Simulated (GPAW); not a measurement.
Runs of GPAW 26.7.0 on C. The structure is tetragonal, space group P4/mmm (No. 123). The conventional cell has a = 4.255 Å, b = 4.255 Å, c = 1.282 Å, α = 90.00°, β = 90.00°, γ = 90.00°. C (site symmetry 4/mmm) has 2 C at 1.28 Å as nearest neighbours. The cell was built by a generator and needn't be a form met in nature.

```csv
task,level,potentials or basis,cell,optimizer,fmax,max steps,convergence,k mesh for the Wannier functions,gap on the mesh (eV),pressure (GPa),relaxed volume (Å³/atom)
relaxation of cell and atoms,PBE,"GPAW PAW data sets (gpaw-data 1.2.1), pw",relaxed,BFGS,0.02 eV/Å,60,density=1e-05 forces=0.0001,-,none,0.1,15.01
single point,PBE,"GPAW PAW data sets (gpaw-data 1.2.1), pw",as given,-,-,-,-,-,none,0.1,-
wannier90,WC,"PAW data sets generated in the run's folder for this functional, pw",as given,-,-,-,-,5 × 5 × 5,none,-0.6,-
relaxation of cell and atoms,PBE+D3M(BJ),"GPAW PAW data sets (gpaw-data 1.2.1), pw",relaxed,BFGS,0.02 eV/Å,60,density=1e-05 forces=0.0001,-,none,0.0,(a)
relaxation of cell and atoms,PBE+D3,"GPAW PAW data sets (gpaw-data 1.2.1), pw",relaxed,BFGS,0.02 eV/Å,60,density=1e-05 forces=0.0001,-,none,-0.1,14.05
```

Alike in all rows: no spin polarisation; k mesh 6 × 6 × 20; cutoff (eV) 800; smearing fermi-dirac 0.05 eV.

Question: Estimate the missing entries.

Answer: (a) 13.22.

Caveats: the real-space grid changes only in steps as the cell moves (some runs); the volume moved by over 15 % at a fixed basis, so the end points are rough (some runs); pairwise dispersion overbinds metals, which lowers pressure and volume (some runs); in doubt: disentanglement not converged (some runs); the Wannier interpolation is poor (some runs).

A k mesh can miss the band edges.

A gap of «none» marks a metal or a gap under the smearing width.

Not every run made on this cell is shown here.

Time and hardware: 5 timed runs behind this took 16 s to 2.7 min of wall time each (median 2.2 min), on one thread of various Arm Neoverse and Intel Xeon processors. Among them: PBE single point, 16 s; PBE+D3 cell relaxation, 2.2 min; PBE cell relaxation, 2.6 min. The times give a sense of scale, and aren't a controlled comparison. The hosts were shared, so the times are rough.
